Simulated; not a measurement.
# LaAs: a single-point run

The task is a single-point run on LaAs. The structure is shown as the input types it.

Program: an electronic-structure code. Level of theory: density functional or hybrid calculation with the settings of its input, plane waves (as first typed). These are calculated values, not measurements.

2 further runs of the same task are left out: 2 that didn't finish.

### Step 1. The system as given

The structure is cubic, space group Fm-3m (No. 225). The conventional cell has a = 6.204 Å, b = 6.204 Å, c = 6.204 Å, α = 90.00°, β = 90.00°, γ = 90.00°. La (site symmetry m-3m) has 6 As at 3.10 Å as nearest neighbours. Around As (site symmetry m-3m) lie 6 La at 3.10 Å.

Structure file:

```cif
data_structure
_symmetry_space_group_name_H-M 'P 1'
_symmetry_Int_Tables_number 1
_cell_length_a 4.3869
_cell_length_b 4.3869
_cell_length_c 4.3869
_cell_angle_alpha 60.000
_cell_angle_beta 60.000
_cell_angle_gamma 60.000
_cell_volume 59.70
loop_
_atom_site_label
_atom_site_type_symbol
_atom_site_fract_x
_atom_site_fract_y
_atom_site_fract_z
_atom_site_occupancy
La1 La 0.00000 0.00000 0.00000 1
As1 As 0.50000 0.50000 0.50000 1
```

### Step 2. The run

The input, input.yaml:

```yaml
crystal:
  lattice:
    - [0.0, 3.1020290133, 3.1020290133]
    - [3.1020290133, 0.0, 3.1020290133]
    - [3.1020290133, 3.1020290133, 0.0]
  atoms:
    - { symbol: La, position: [0.0, 0.0, 0.0] }
    - { symbol: As, position: [0.5, 0.5, 0.5] }
kpoints:
  mp_grid: { grid: [6, 6, 6] }
hamiltonian:
  xc: pbe
scf:
  occupations: { method: fermi_dirac, width: 0.02 }
  n_extra_bands: 4
  max_iter: 75
output:
  forces: true
  stress: true
  eigenvalues: true
basis:
  ecutwfc: 80
```

Command:

```
> dft run input.yaml --threads 4 --pin off --max-ram 3686MiB --backend cpu --events-out ev --progress --plain --runs-dir out
```

Q: Will this input give a usable result? If not, why, and what should change?

The run converged and reported no error, with warnings (cutoff below recommended). It gives a pressure of 25 GPa, which is large; a structure far from rest gives such values too, whatever the setting.

Look at the input: basis.ecutwfc is 80. The basis cutoff is far too low: the plane waves can't represent the orbitals near the cores. The potentials' recommended cutoff is 420 eV.

The test: delete basis.ecutwfc (the default then holds).

Of two timed runs behind this (inputs of 2 atoms), the shorter took 0.3 s of wall time and the longer 0.49 s, on 4 threads of Arm Neoverse V1. Among them: PBE single point, 0.49 s. The hosts were shared, and the program was a development build.
